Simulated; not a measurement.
Here is an unrelaxed guess for LaBe.

```
CELL_PARAMETERS angstrom
3.32144 0.00000 0.00000
0.00000 3.32144 0.00000
0.00000 0.00000 3.72384
ATOMIC_POSITIONS crystal
La 0.00000 0.00000 0.00000
Be 0.50000 0.50000 0.50000
```

Theory: DFT PBE, scalar-relativistic, plane waves, PAW. Plane waves to 420 eV, a k mesh through Γ of 6×6×6 on the computed 2-atom cell and Gaussian smearing (0.10 eV); no spin polarisation.

Energies over the elements count from the elements' standard structures at the same level, with no fitted energy shifts.

Q: What does a single point on this coarse mesh give?

A: The pressure is 7.3 GPa (the mean over three directions, positive in compression), the largest force is 0.00 eV/Å (symmetry fixes the atoms), and the energy is +0.31 eV/atom against the elements. The shortest distance is 3.00 Å.

Q: How much does it gain on relaxing, and where does it end?

A: Relaxing gains under 0.1 eV/atom (the start's value is from the coarse mesh, so the gain is rough) in 9 ionic steps and ends at +0.24 eV/atom on the finer mesh. The symmetry goes from P4/mmm (No. 123) to Pm-3m (No. 221). The end has the caesium chloride type. The volume per atom grows by 13.4 %, from 20.5 to 23.3 Å³. The shortest distance goes from 3.00 Å (La–Be) to 3.12 Å (La–Be). Conventional cell: a = 3.599 Å. La is surrounded by 8 Be at 3.12 Å and 6 La at 3.60 Å; Be has 8 La at 3.12 Å and 6 Be at 3.60 Å.

The last run used a 16×16×16 mesh for its 2-atom cell and Gaussian smearing of 0.10 eV. The relaxation can't lower the symmetry of the start. A structure relaxed within its symmetry needn't be a true minimum. Another cell of LaBe relaxed alike, in P6_3/mmc, lies 130 meV/atom lower, so this cell isn't the stable form at this level.

Wall-clock times, where recorded: PBE single point (2 atoms), 1.1 s; PBE cell relaxation (3 runs, 2 to 4 atoms), 6.6 to 58 s each. They ran on one thread of Arm Neoverse V2. Launch command: `dft run input.yaml --threads 1 --pin off --max-ram 2560MiB --backend cpu --events-out ev --progress --plain --runs-dir out`. The times give a sense of scale, and aren't a controlled comparison. The hosts were shared with other jobs. The program was a development build.
